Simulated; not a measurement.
**Density of states of SbRu**

```
Ru Sb
1.0
     0.00000    2.69425    2.69425
     2.69425    0.00000    2.69425
     2.69425    2.69425    0.00000
Ru Sb
1 1
Direct
  0.00000 0.00000 0.00000
  0.50000 0.50000 0.50000
```

The structure comes from a relaxation in the same program, started in the rocksalt type, and has space group Fm-3m. Whether it is a known phase or the ground state wasn't checked.

Spin polarisation is left out, and whether a magnetic state lies lower isn't shown here.

No spin–orbit coupling, which matters for the heavy atoms here.

Level of theory: DFT, PBE, all-electron LAPW, scalar-relativistic.

Sampling and basis: a Γ-centred 12×12×12 k mesh, Fermi–Dirac smearing of 0.08 eV, basis error target 0.5 meV/atom, no spin polarisation.

States per eV and cell, averaged over 0.6 eV, from -12.4 to 6.0 eV, with energies (bin centres) from the Fermi level; empty bins are left out. The partial columns, the largest 4 alone, are projections on Löwdin-orthogonalised atomic shells (those that the program's projection atoms carry: the occupied ones and, for some elements, an empty d or f shell; other empty shells have no column), summed over atoms of an element. Weights on diffuse s and p shells depend on that basis and aren't pure angular character.

```csv
E (eV),total,Ru 4d,Sb 5p,Sb 5s,Ru 5s
-12.2,0.01,0.00,0.00,0.01,0.01
-11.6,0.18,0.00,0.01,0.09,0.08
-11.0,0.34,0.01,0.03,0.19,0.11
-10.4,0.57,0.03,0.05,0.37,0.12
-9.8,1.59,0.20,0.06,1.21,0.11
-9.2,0.64,0.10,0.01,0.52,0.01
-6.2,0.08,0.02,0.05,0.00,0.01
-5.6,0.50,0.12,0.30,0.02,0.06
-5.0,1.35,0.37,0.80,0.04,0.11
-4.4,1.02,0.29,0.65,0.03,0.04
-3.8,2.55,1.32,1.16,0.02,0.01
-3.2,2.94,1.88,1.00,0.02,0.01
-2.6,1.16,0.82,0.32,0.01,0.00
-2.0,0.63,0.50,0.12,0.00,0.00
-1.4,2.23,1.94,0.22,0.02,0.01
-0.8,4.07,3.78,0.19,0.03,0.03
-0.2,2.20,1.67,0.30,0.04,0.16
0.4,1.46,0.81,0.39,0.10,0.12
1.0,1.37,0.66,0.45,0.10,0.11
1.6,1.21,0.49,0.55,0.06,0.05
2.2,1.03,0.36,0.52,0.05,0.03
2.8,0.85,0.29,0.42,0.05,0.03
3.4,0.73,0.22,0.38,0.03,0.02
4.0,0.71,0.18,0.33,0.04,0.06
4.6,0.61,0.12,0.26,0.03,0.09
5.2,0.44,0.06,0.14,0.03,0.12
5.8,0.93,0.06,0.14,0.03,0.19
```

(1) Which of the resolved shells contributes most within 0.3 eV of the Fermi level?

(2) Where is the centre of the filled Ru 4d states between -14 eV and the top of the filled states?

Answers

(1) Ru 4d, with 72 % of all states there; Sb 5p follows with 16 %.

(2) -2.19 eV from the Fermi level.

The run behind this (2 atoms in its input) took 55 s of wall time on one thread of Arm Neoverse V1, with a peak memory of 0.5 GiB. Launch command: `dft run input.yaml --threads 1 --pin off --max-ram 2048MiB --backend cpu --events-out ev --progress --plain --runs-dir out`. The host was shared with other jobs. The program was a development build.
